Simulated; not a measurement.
(012) slab cut from the bulk of PbI₂, 15 Å of vacuum:

```yaml
crystal:
  lattice:
    - [4.55262, 0.00000, 0.00000]
    - [0.00000, 10.53060, 0.00000]
    - [0.00000, 0.00000, 23.93091]
  atoms:
    - { symbol: I, position: [0.00000, 0.50711, 0.31340] }
    - { symbol: Pb, position: [0.50000, 0.71964, 0.33621] }
    - { symbol: I, position: [0.00000, 0.93218, 0.35901] }
    - { symbol: I, position: [0.50000, 0.22676, 0.42260] }
    - { symbol: Pb, position: [0.00000, 0.43929, 0.44540] }
    - { symbol: I, position: [0.50000, 0.65182, 0.46820] }
    - { symbol: I, position: [0.00000, 0.94640, 0.53180] }
    - { symbol: Pb, position: [0.50000, 0.15893, 0.55460] }
    - { symbol: I, position: [0.00000, 0.37147, 0.57740] }
    - { symbol: I, position: [0.50000, 0.66604, 0.64099] }
    - { symbol: Pb, position: [0.00000, 0.87858, 0.66379] }
    - { symbol: I, position: [0.50000, 0.09111, 0.68660] }
```

These are results of DFT PBE+D3(BJ), scalar-relativistic, plane waves, PAW, not measurements. Cutoff 420 eV; k points 6×3×1 on the computed 12-atom cell (Γ-centred); Gaussian smearing, width 0.05 eV; no spin polarisation. A dipole correction removes the field between periodic images along c.

This base run converges in 9 iterations with a largest force of 0.755 eV/Å.

Settings are then changed, some of them on purpose to poor values; changes count from the base run, and γ keeps the base's bulk energy.

**Question.** What happens with mixing β = 0.9?

**Answer.** It converges in 9 iterations; ΔE at zero smearing (meV/atom) 0.0, Δγ (J/m²) 0.000, largest force (eV/Å) 0.755.

**Question.** What happens with occupations methfessel-paxton 0.2 eV?

**Answer.** It converges in 9 iterations; ΔE at zero smearing (meV/atom) 0.0, Δγ (J/m²) 0.000, largest force (eV/Å) 0.755.

**Question.** What happens with k mesh 2×2×1?

**Answer.** It converges in 9 iterations; ΔE at zero smearing (meV/atom) +29.7, Δγ (J/m²) +0.059, largest force (eV/Å) 0.733.

**Question.** What happens with no preconditioner, β = 0.7?

**Answer.** It converges in 10 iterations; ΔE at zero smearing (meV/atom) 0.0, Δγ (J/m²) 0.000, largest force (eV/Å) 0.755.

**Question.** What happens with k mesh 1×3×1?

**Answer.** It converges in 10 iterations; ΔE at zero smearing (meV/atom) +702.2, Δγ (J/m²) +1.408, largest force (eV/Å) 0.643.

Settings at which electrons spill into the vacuum are left out.

Spin-orbit coupling is left out, which matters for the bands of heavy elements.

Time and hardware: 9 timed runs behind this (inputs of 3 to 12 atoms) needed 3.2 to 14 s of wall time each (median 12 s), on 4 threads of AMD EPYC 9R45 (Zen 5). For example: PBE+D3(BJ) cell relaxation (3 atoms), 4.7 s; PBE+D3(BJ) single point (7 runs, 12 atoms), 3.2 to 14 s each. Launch command: `dft run input.yaml --threads 4 --pin off --max-ram 10240MiB --backend cpu --events-out ev --progress --plain --runs-dir out`. The times give a sense of scale, and aren't a controlled comparison. The hosts were shared with other jobs. The program was a development build.
